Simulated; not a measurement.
Band table of InRh

```yaml
crystal:
  lattice:
    - [3.23719, 0.00000, 0.00000]
    - [0.00000, 3.23719, 0.00000]
    - [0.00000, 0.00000, 3.23719]
  atoms:
    - { symbol: In, position: [0.50000, 0.50000, 0.50000] }
    - { symbol: Rh, position: [0.00000, 0.00000, 0.00000] }
```

The cell comes from a relaxation on PAW files under the same functional, begun from a database entry that needn't be the ground state.

All numbers are PBE results (scalar-relativistic) from the program, with a Γ-centred 13×13×13 k mesh, Fermi–Dirac smearing of 0.05 eV, no spin polarisation. Methods: LAPW: all electrons, basis error target 0.5 meV/atom.

Path points, in fractions of the reciprocal vectors: Γ (0.000, 0.000, 0.000), X (0.000, 0.500, 0.000), M (0.500, 0.500, 0.000), R (0.500, 0.500, 0.500). The distance column jumps between branches of the path. Levels in eV from the Fermi level; bands 14 to 27, counted from the lowest band of the run. The gap is zero, the pressure 0.00 GPa.

```
# k(1/Å) point b14 b15 b16 b17 b18 b19 b20 b21 b22 b23 b24 b25 b26 b27
0.000 Γ -14.92 -14.92 -14.47 -14.47 -14.47 -10.14 -3.22 -3.22 -1.19 -1.19 -1.19 4.52 4.52 4.52
0.139 - -14.91 -14.90 -14.47 -14.47 -14.47 -10.05 -3.22 -3.21 -1.27 -1.27 -1.19 3.98 4.71 4.71
0.277 - -14.90 -14.84 -14.49 -14.49 -14.46 -9.80 -3.22 -3.20 -1.50 -1.50 -1.20 2.83 5.25 5.25
0.416 - -14.89 -14.77 -14.51 -14.51 -14.45 -9.38 -3.27 -3.21 -1.79 -1.79 -1.22 1.63 6.05 6.05
0.555 - -14.88 -14.68 -14.54 -14.54 -14.45 -8.80 -3.59 -3.21 -2.07 -2.07 -1.24 0.71 7.05 7.05
0.693 - -14.86 -14.60 -14.56 -14.56 -14.44 -8.07 -4.25 -3.21 -2.30 -2.30 -1.26 0.22 8.20 8.20
0.832 - -14.85 -14.57 -14.57 -14.55 -14.43 -7.23 -5.16 -3.20 -2.44 -2.44 -1.28 0.05 9.44 9.44
0.970 X -14.85 -14.58 -14.58 -14.53 -14.43 -6.51 -5.92 -3.20 -2.49 -2.49 -1.28 0.02 9.98 10.41
1.109 - -14.84 -14.59 -14.58 -14.52 -14.44 -6.49 -5.82 -3.16 -2.47 -2.45 -1.31 0.02 8.73 10.12
1.248 - -14.81 -14.63 -14.59 -14.49 -14.47 -6.45 -5.52 -3.03 -2.43 -2.35 -1.37 0.02 7.17 8.51
1.386 - -14.77 -14.69 -14.60 -14.51 -14.44 -6.37 -5.05 -2.83 -2.37 -2.20 -1.46 -0.01 5.73 6.98
1.525 - -14.75 -14.74 -14.61 -14.55 -14.38 -6.26 -4.45 -2.60 -2.30 -2.03 -1.56 -0.07 4.49 5.60
1.664 - -14.81 -14.72 -14.62 -14.59 -14.31 -6.15 -3.77 -2.39 -2.25 -1.88 -1.65 -0.20 3.53 4.48
1.802 - -14.85 -14.71 -14.62 -14.62 -14.26 -6.05 -3.15 -2.25 -2.22 -1.77 -1.71 -0.39 2.91 3.72
1.941 M -14.86 -14.71 -14.63 -14.63 -14.24 -6.01 -2.87 -2.20 -2.20 -1.73 -1.73 -0.51 2.69 3.46
2.137 - -14.83 -14.72 -14.62 -14.61 -14.28 -6.11 -3.33 -2.33 -2.21 -1.78 -1.70 -0.24 2.89 4.14
2.333 - -14.76 -14.73 -14.60 -14.57 -14.38 -6.65 -3.78 -2.59 -2.33 -1.90 -1.64 0.41 2.96 6.10
2.529 - -14.77 -14.67 -14.56 -14.53 -14.52 -7.65 -3.61 -2.82 -2.46 -1.97 -1.54 1.30 3.01 8.50
2.725 - -14.82 -14.67 -14.58 -14.53 -14.49 -8.66 -3.29 -3.01 -2.34 -1.88 -1.42 2.31 3.18 7.16
2.921 - -14.86 -14.80 -14.52 -14.50 -14.47 -9.47 -3.20 -3.13 -1.84 -1.63 -1.30 3.34 3.57 5.86
3.117 - -14.90 -14.89 -14.48 -14.48 -14.47 -9.97 -3.21 -3.20 -1.37 -1.33 -1.22 4.16 4.17 4.89
3.313 Γ -14.92 -14.92 -14.47 -14.47 -14.47 -10.14 -3.22 -3.22 -1.19 -1.19 -1.19 4.52 4.52 4.52
3.554 - -14.88 -14.88 -14.48 -14.48 -14.47 -9.88 -3.20 -3.20 -1.47 -1.31 -1.31 4.30 4.36 4.36
3.794 - -14.79 -14.79 -14.52 -14.52 -14.50 -9.15 -3.10 -3.10 -2.00 -1.65 -1.65 3.95 4.00 4.00
4.034 - -14.66 -14.66 -14.58 -14.58 -14.58 -8.03 -3.01 -3.01 -2.21 -2.02 -2.02 3.61 3.65 3.65
4.274 - -14.68 -14.64 -14.64 -14.51 -14.51 -6.78 -3.35 -3.35 -1.86 -1.86 -1.69 3.11 3.46 3.46
4.514 - -14.74 -14.70 -14.70 -14.37 -14.37 -5.69 -3.93 -3.93 -1.28 -1.28 -0.27 2.13 3.50 3.50
4.754 - -14.76 -14.74 -14.74 -14.27 -14.27 -4.89 -4.38 -4.38 -0.70 -0.70 0.67 2.14 3.82 3.82
4.994 R -14.76 -14.76 -14.76 -14.23 -14.23 -4.54 -4.54 -4.54 -0.46 -0.46 0.14 4.20 4.20 4.20
5.190 - -14.76 -14.75 -14.74 -14.27 -14.24 -4.77 -4.44 -4.43 -0.69 -0.55 0.52 2.82 3.15 4.58
5.386 - -14.76 -14.73 -14.70 -14.37 -14.28 -5.27 -4.19 -4.12 -1.24 -0.90 0.98 1.35 2.39 5.52
5.582 - -14.75 -14.69 -14.65 -14.50 -14.34 -5.76 -4.08 -3.69 -1.85 -1.45 0.10 0.55 3.49 6.05
5.779 - -14.72 -14.65 -14.63 -14.57 -14.40 -6.14 -4.48 -3.23 -2.41 -1.65 -0.92 0.21 5.14 6.62
5.975 - -14.75 -14.66 -14.62 -14.50 -14.47 -6.37 -5.18 -2.84 -2.84 -1.75 -1.49 0.07 6.97 7.49
6.171 - -14.82 -14.60 -14.59 -14.51 -14.45 -6.48 -5.72 -3.11 -2.58 -2.30 -1.33 0.03 8.67 8.87
6.367 X -14.85 -14.58 -14.58 -14.53 -14.43 -6.51 -5.92 -3.20 -2.49 -2.49 -1.28 0.02 9.98 10.41
7.739 R -14.76 -14.76 -14.76 -14.23 -14.23 -4.54 -4.54 -4.54 -0.46 -0.46 0.14 4.20 4.20 4.20
7.878 - -14.76 -14.75 -14.75 -14.26 -14.23 -4.66 -4.49 -4.49 -0.62 -0.46 0.34 3.52 3.52 4.05
8.016 - -14.77 -14.73 -14.73 -14.32 -14.23 -4.95 -4.32 -4.32 -1.05 -0.47 0.85 2.48 2.48 3.80
8.155 - -14.79 -14.71 -14.71 -14.42 -14.23 -5.29 -4.05 -4.05 -1.58 -0.48 1.46 1.46 1.46 3.63
8.294 - -14.82 -14.68 -14.68 -14.53 -14.24 -5.59 -3.68 -3.68 -2.10 -0.49 0.50 0.50 2.00 3.53
8.432 - -14.84 -14.65 -14.65 -14.62 -14.24 -5.82 -3.21 -3.21 -2.52 -0.50 -0.39 -0.39 2.39 3.49
8.571 - -14.85 -14.69 -14.63 -14.63 -14.24 -5.96 -2.78 -2.66 -2.66 -1.19 -1.19 -0.51 2.62 3.46
8.710 M -14.86 -14.71 -14.63 -14.63 -14.24 -6.01 -2.87 -2.20 -2.20 -1.73 -1.73 -0.51 2.69 3.46
```

The run behind this (2 atoms in its input) needed 45 s (wall time) on one thread of Arm Neoverse V1, with a peak memory of 0.5 GiB. Launch command: `dft run input.yaml --threads 1 --pin off --max-ram 2048MiB --backend cpu --events-out ev --progress --plain --runs-dir out`. The host was shared, and the program was a development build.
